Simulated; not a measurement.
# LuAsO4 (zircon): equation of state and elastic constants

The task here is to estimate one member of a computed series from the others.

Program: an electronic-structure code. Level of theory: DFT PBE, scalar-relativistic, plane waves, PAW. These are calculated values, not measurements.

1 further run of the same task is left out (it didn't finish).

## Starting point

The structure is tetragonal, space group I4_1/amd (No. 141). The conventional cell has a = 7.050 Å, b = 7.050 Å, c = 6.290 Å, α = 90.00°, β = 90.00°, γ = 90.00°. Around As (site symmetry -4m2) lie 4 O at 1.71 Å. Lu (site symmetry -4m2) has 8 O at 2.28 to 2.39 Å as nearest neighbours. Around O (site symmetry m) lie 1 As at 1.71 Å and 2 Lu at 2.28 to 2.39 Å.

Coordinates:

```xyz
12
Lattice="-3.5248 3.5248 3.1448 3.5248 -3.5248 3.1448 3.5248 3.5248 -3.1448" Properties=species:S:1:pos:R:3 pbc="T T T"
As    0.0000    0.0000    3.1448
As    3.5248    0.0000    1.5724
Lu    0.0000    3.5248    1.5724
Lu    0.0000    0.0000    0.0000
O     3.5248    2.2402   -1.1278
O     3.5248    1.2846    2.7002
O     3.5248   -1.2846    2.7002
O     0.0000    1.2846    2.0171
O     1.2846    0.0000    4.2726
O     4.8093    0.0000    0.4447
O     2.2402    0.0000    0.4447
O     2.2402    3.5248    1.1278
```

This cell comes from an earlier session at PBE: 13.024 Å³/atom at 0.02 GPa, on a 6×6×6 mesh.

Volume factors to run: 0.980, 1.020, 0.960, 1.040, 1.070, 1.100, 0.945.

Set-up of the first run:

Input file input.yaml:

```yaml
crystal:
  lattice:
    - [-3.5011038122, 3.5011038122, 3.1237309603]
    - [3.5011038122, -3.5011038122, 3.1237309603]
    - [3.5011038122, 3.5011038122, -3.1237309603]
  atoms:
    - { symbol: As, position: [0.5, 0.5, 0.0] }
    - { symbol: As, position: [0.25, 0.75, 0.5] }
    - { symbol: Lu, position: [0.75, 0.25, 0.5] }
    - { symbol: Lu, position: [0.0, 0.0, 0.0] }
    - { symbol: O, position: [0.1384754581, 0.3206963743, 0.8177790838] }
    - { symbol: O, position: [0.6115245419, 0.9293036257, 0.6822209162] }
    - { symbol: O, position: [0.2470827095, 0.9293036257, 0.3177790838] }
    - { symbol: O, position: [0.5029172905, 0.3206963743, 0.1822209162] }
    - { symbol: O, position: [0.6793036257, 0.8615245419, 0.1822209162] }
    - { symbol: O, position: [0.0706963743, 0.7529172905, 0.6822209162] }
    - { symbol: O, position: [0.0706963743, 0.3884754581, 0.3177790838] }
    - { symbol: O, position: [0.6793036257, 0.4970827095, 0.8177790838] }
basis:
  ecutwfc: 420
  ecutrho_ratio: 4
kpoints:
  mp_grid: { grid: [6, 6, 6] }
hamiltonian:
  xc: pbe
scf:
  occupations: { method: gaussian, width: 0.05 }
output:
  forces: true
  stress: true
  eigenvalues: true
relax:
  f_tol: 0.01
  max_steps: 40
  cell: { stress_tol: 0.1, fix: [volume] }
```

On the command line:

```sh
$ dft run input.yaml --threads 4 --pin off --max-ram 8192MiB --backend cpu --events-out ev --progress --plain --runs-dir out
```

Steps of the session up to this table: At 0.980 of the relaxed volume; At 1.020 of the relaxed volume; Scaling the volume by 0.960; At 1.040 of the relaxed volume; Volume × 1.070; At 1.100 of the relaxed volume; Scaling the volume by 0.945.

One table of the session follows, with a row left open; its other results are not shown here.

It belongs to the step «Energy and pressure against volume». 

```
volume (Å³/atom)  energy (meV/atom)  pressure (GPa)  gap (eV)
          12.307              17.74            8.42      3.98
          12.503               9.06            5.82      3.90
          12.763               2.18            2.72      3.78
          13.024               0.00            0.02      3.67
          13.284                  ?               ?         ?
          13.545               7.37           -4.36      3.47
          13.935              21.00           -6.77      3.34
          14.326              39.88           -8.61      3.22
```

Estimate the missing values for volume (Å³/atom) = 13.284.

Worked estimate for «energy (meV/atom)». A straight line through the neighbours (13.024, 0.00) and (13.545, 7.37) gives 0.00 + (7.37 − 0.00) × (13.284 − 13.024) / (13.545 − 13.024) = 3.68; a parabola fitted to 4 rows on both sides gives 2.02.

As computed: energy (meV/atom): 1.88; pressure (GPa): -2.34; gap (eV): 3.56. In «energy (meV/atom)» the line misses by +1.80 and the parabola by +0.14.

Wall-clock times with 12 atoms in the input, where recorded: PBE fixed-volume relaxation (7 runs), 17 to 30 s each; PBE single point, 22 s; PBE elastic-constant run, 6.4 min. They ran on 4 threads of Intel Xeon Gold 6455B (Sapphire Rapids). The times give a sense of scale, and aren't a controlled comparison. The hosts were shared with other jobs. The program was a development build.
